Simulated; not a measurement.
Level of theory: DFT PBE, scalar-relativistic, plane waves, PAW. All cells share a 420 eV cutoff and Γ-centred k meshes spaced at most about 0.3 Å⁻¹ (about 0.25 or finer for metals, 2π included). No spin polarisation.

All energies are static (0 K, no zero-point motion).

Compare these two cells of CaLu2Pd3C3, each relaxed at this level.

1.

```xyz
9
Lattice="6.0349 0.0000 0.0000 -3.0175 5.2264 0.0000 0.0000 0.0000 5.6549" Properties=species:S:1:pos:R:3 pbc="T T T"
Ca    0.0000    0.0000    0.0000
Lu    3.0175    1.7421    0.0000
Lu    0.0000    3.4843    2.8275
Pd    4.3685    0.9621    2.8275
Pd    3.0175    3.3022    2.8275
Pd    1.6664    0.9621    2.8275
C     0.0000    0.0000    2.8275
C     0.0000    3.4843    0.6240
C     0.0000    3.4843    5.0309
```

2.

```xyz
9
Lattice="7.3877 0.0000 0.0000 -3.6938 6.3979 0.0000 0.0000 0.0000 3.9100" Properties=species:S:1:pos:R:3 pbc="T T T"
Ca    0.0000    0.0000    1.9550
Lu    0.0000    4.2653    0.0000
Lu    3.6938    2.1326    0.0000
Pd    2.7821    0.0000    1.9550
Pd    2.3028    3.9885    1.9550
Pd   -1.3911    2.4094    1.9550
C     2.6518    0.0000    0.0000
C     2.3679    4.1014    0.0000
C    -1.3259    2.2965    0.0000
```

Question: Which is lower in energy, and by how much?

Answer: Cell 2 is lower, by 63 meV/atom. Cell 1 has space group P-6m2 (No. 187), 19.8 Å³/atom and no gap on its mesh; cell 2 has space group P-62m (No. 189), 20.5 Å³/atom and no gap. Counting C atoms around Ca, Lu and Pd (those within 1.25 times the shortest such distance or 1.15 times the sum of covalent radii; the shortest distance is added where it is long for a bond; a slash parts the counts of unlike sites), cell 1 has Ca 2, Lu 2/6 from 3.5 Å, Pd 1 and cell 2 has Ca 6 from 3.3 Å, Lu 3, Pd 2. Cell 1 holds C–C pairs (shortest 1.25 Å); in cell 2 the shortest C–C distance is 3.91 Å. The lower one is the more open, so pressure narrows the difference. Even the lower one lies +0.09 eV/atom against the reference forms of the elements (uncorrected), so neither is stable at this level. In cell 1, Ca has 2 C at 2.83 Å, 6 Pd at 3.42 Å and 3 Lu at 3.48 Å; around Lu on its first site lie 6 Pd at 3.23 Å, 3 Ca at 3.48 Å and 6 C at 3.54 Å; around Pd lie 1 C at 1.92 Å, 2 Pd at 2.70 Å, 2 Lu at 3.02 Å, 2 Lu at 3.23 Å, 2 Pd at 3.33 Å and 2 Ca at 3.42 Å; C on a site of symmetry -6m2 has 3 Pd at 1.92 Å and 2 Ca at 2.83 Å; 2 more sites not described. In cell 2, Ca is surrounded by 3 Pd at 2.78 Å and 6 C at 3.29 Å; Lu has 3 C at 2.37 Å, 6 Pd at 3.03 Å and 2 Lu at 3.91 Å; Pd is surrounded by 2 C at 1.96 Å, 1 Ca at 2.78 Å and 4 Lu at 3.03 Å; around C lie 2 Pd at 1.96 Å, 2 Lu at 2.37 Å and 2 Ca at 3.29 Å. Both come from invented guesses. The lowest form computed isn't among them: it has space group P-62m (No. 189), 15.3 Å³/atom and lies 173 meV/atom below the best shown.

Cells relaxed within their symmetry can be saddle points. Some candidate types were left out of the draw beforehand, so a known form may be missing.
